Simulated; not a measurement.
# A free layer of Sc2CO2

The task here is to estimate one member of a computed series from the others.

Method: DFT PBE+D3(BJ), scalar-relativistic, plane waves, PAW.

## The starting structure

The structure is trigonal, space group P-3m1 (No. 164). Conventional cell: a = 3.351 Å, b = 3.351 Å, c = 34.000 Å, α = 90.00°, β = 90.00°, γ = 120.00°. Around Sc (site symmetry 3m) lie 3 O at 2.07 Å and 3 C at 2.34 Å. Around C (site symmetry -3m) lie 2 O at 2.04 Å and 6 Sc at 2.34 Å. O (site symmetry 3m) has 1 C at 2.04 Å and 3 Sc at 2.07 Å as nearest neighbours.

Coordinates:

```cif
data_structure
_symmetry_space_group_name_H-M 'P-3m1'
_symmetry_Int_Tables_number 164
_cell_length_a 3.3508
_cell_length_b 3.3508
_cell_length_c 34.0000
_cell_angle_alpha 90.000
_cell_angle_beta 90.000
_cell_angle_gamma 120.000
_cell_volume 330.61
loop_
_atom_site_label
_atom_site_type_symbol
_atom_site_symmetry_multiplicity
_atom_site_Wyckoff_symbol
_atom_site_fract_x
_atom_site_fract_y
_atom_site_fract_z
_atom_site_occupancy
Sc1 Sc 2 d 0.33333 0.66667 0.53848 1
C1 C 1 b 0.00000 0.00000 0.50000 1
O1 O 2 c 0.00000 0.00000 0.56007 1
```

The sheet was relaxed beforehand at this level: -5662.6654 eV a cell, gap on the mesh 2.13 eV, ionisation potential 5.24 eV, electron affinity 3.11 eV.

The first run:

Input file input.yaml:

```yaml
crystal:
  lattice:
    - [3.4178404105, 0.0, 0.0]
    - [-1.7089202052, 2.9018986486, 0.0]
    - [0.0, 0.0, 34.0]
  atoms:
    - { symbol: Sc, position: [0.3333333333, 0.6666666667, 0.5384806817] }
    - { symbol: Sc, position: [0.6666666667, 0.3333333333, 0.4615193183] }
    - { symbol: C, position: [0.0, 0.0, 0.5] }
    - { symbol: O, position: [0.0, 0.0, 0.5600698957] }
    - { symbol: O, position: [0.0, 0.0, 0.4399301043] }
  periodic: [true, true, false]
basis:
  ecutwfc: 420
kpoints:
  mp_grid: { grid: [9, 9, 1] }
  band_path:
    path:
      - [0, 0, 0]
      - [0.5, 0, 0]
      - [0.333333333333, 0.333333333333, 0]
      - [0, 0, 0]
    npoints: 8
hamiltonian:
  xc: pbe
  dispersion: d3bj
scf:
  occupations: { method: gaussian, width: 0.02 }
output:
  forces: true
  stress: true
  eigenvalues: true
relax:
  adjacent_minimum: "off"
  f_tol: 0.01
  max_steps: 40
```

Steps of the session up to this table: +2 % Strain along x, y held; -2 % Strain along x, y held; +5 % Strain along x, y held.

One of the session's tables, all rows but one given; the rest of the session is left out.

It belongs to the step «The sheet under strain along x, y held». 

| strain (%) | energy (meV/cell) | thickness (Å) |
| --- | --- | --- |
| -2 | 23.9 | 4.108 |
| 0 | 0.0 | 4.085 |
| +2 | ? | ? |
| +5 | 135.2 | 4.038 |

Q: Estimate the row for strain (%) = +2 from the others.

Worked estimate for «energy (meV/cell)». A straight line through the neighbours (0, 0.0) and (5, 135.2) gives 0.0 + (135.2 − 0.0) × (2 − 0) / (5 − 0) = 54.1; a parabola fitted to 3 rows on both sides gives 20.7.

As computed: energy (meV/cell): 22.5; thickness (Å): 4.064. In «energy (meV/cell)» the line misses by +31.6 and the parabola by -1.8.

To keep in mind: Warnings in the runs' records: stress scf threshold loose.

Wall time of the runs with 5 atoms in the input, where recorded: PBE+D3(BJ) cell relaxation, 9.2 s; PBE+D3(BJ) single point (4 runs), 13 to 14 s each; PBE+D3(BJ) relaxation (3 runs), 36 to 37 s each. They ran on one thread (processor not recorded). The times give a sense of scale, and aren't a controlled comparison. The program was a development build.
